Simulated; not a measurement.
MgTe (rocksalt) (r2SCAN geometry), in the program:

```cif
data_structure
_symmetry_space_group_name_H-M 'Fm-3m'
_symmetry_Int_Tables_number 225
_cell_length_a 5.9508
_cell_length_b 5.9508
_cell_length_c 5.9508
_cell_angle_alpha 90.000
_cell_angle_beta 90.000
_cell_angle_gamma 90.000
_cell_volume 210.73
loop_
_atom_site_label
_atom_site_type_symbol
_atom_site_symmetry_multiplicity
_atom_site_Wyckoff_symbol
_atom_site_fract_x
_atom_site_fract_y
_atom_site_fract_z
_atom_site_occupancy
Mg1 Mg 4 a 0.00000 0.00000 0.00000 1
Te1 Te 4 b 0.50000 0.00000 0.00000 1
```

G0W0@r2SCAN with 288 empty bands, a screening cutoff of 180 eV and a 6×6×6 mesh (PAW, contour deformation) gives 1.576 eV over the mesh points, from an r2SCAN gap of 0.994 eV; it sums over 301 bands with 283 plane waves in the screening and a wave cutoff of 500 eV. G0W0 values are finite-basis, finite-mesh values. Values at 0 K without nuclear motion; spin polarisation is off, and the phase may be a hypothetical one.

Task: Estimate the gap with starting point PBE0.

Result: 1.767 eV (+0.191 eV), from a Kohn-Sham gap of 1.721 eV.

Task: Estimate the gap with starting point PBE.

Result: 1.294 eV (-0.282 eV), from a Kohn-Sham gap of 0.451 eV.

Spin-orbit coupling is left out, which matters wherever the heavy atoms make up the band edges.

Timing: 3 timed runs behind this (inputs of 2 atoms) needed 17 to 95 s of wall time each, on one NVIDIA H100 GPU, with 2 threads of AMD EPYC 7R13 (Zen 3). The hosts were shared, and the program was a development build.
